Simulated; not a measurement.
# BeZnO2: a single-point run

Aim: a sound single-point run of BeZnO2. The structure is shown as the input types it. The cell is built on a prototype (ordering on wurtzite) and needn't be the phase found in nature.

Computed with an electronic-structure code (density functional or hybrid calculation with the settings of its input, plane waves, unless a step's input says otherwise).

2 further runs of the same task are left out: 2 that didn't finish.

## Step 1: Starting point

Symmetry: P3m1, No. 156, trigonal system. The conventional cell has a = 2.933 Å, b = 2.933 Å, c = 4.954 Å, α = 90.00°, β = 90.00°, γ = 120.00°. Be (site symmetry 3m) is surrounded by 4 O at 1.58 to 1.77 Å. Around Zn (site symmetry 3m) lie 4 O at 1.92 to 1.94 Å. Around O (site symmetry 3m) lie 1 Be at 1.58 Å and 3 Zn at 1.92 Å. O (site symmetry 3m) has 3 Be at 1.77 Å and 1 Zn at 1.94 Å as nearest neighbours.

Coordinates:

```
CELL_PARAMETERS angstrom
2.93292 0.00000 0.00000
-1.46646 2.53998 0.00000
0.00000 0.00000 4.95392
ATOMIC_POSITIONS crystal
Be 0.33333 0.66667 0.00886
Zn 0.66667 0.33333 0.51026
O 0.33333 0.66667 0.32857
O 0.66667 0.33333 0.90230
```

## Step 2: The calculation

input.yaml reads:

```yaml
crystal:
  lattice:
    - [2.932916139, 0.0, 0.0]
    - [-1.4664580695, 2.5399798835, 0.0]
    - [0.0, 0.0, 4.9539159808]
  atoms:
    - { symbol: Be, position: [0.3333333333, 0.6666666667, 0.0088623104] }
    - { symbol: Zn, position: [0.6666666667, 0.3333333333, 0.510263154] }
    - { symbol: O, position: [0.3333333333, 0.6666666667, 0.3285717367] }
    - { symbol: O, position: [0.6666666667, 0.3333333333, 0.9023027991] }
kpoints:
  mp_grid: { grid: [9, 9, 4] }
hamiltonian:
  xc: pbe
scf:
  occupations: { method: methfessel_paxton, width: 1.5 }
  n_extra_bands: 5
output:
  forces: true
  stress: true
  eigenvalues: true
```

The run is started by

```sh
dft run input.yaml --threads 4 --pin off --max-ram 3686MiB --backend cpu --events-out ev --progress --plain --runs-dir out
```

What happens when this is run?

The run converged and reported no error. That alone doesn't make the input a sound one.

The suspect setting: scf.occupations.width is 1.5. The width is far wider than usual, so occupations near the Fermi level are blurred and the entropy term grows.

The test: set scf.occupations.width to 0.001.

Of two timed runs behind this (inputs of 4 atoms), the shorter needed 0.86 s of wall time and the longer 0.93 s, on 4 threads (processor not recorded). The program was a development build.
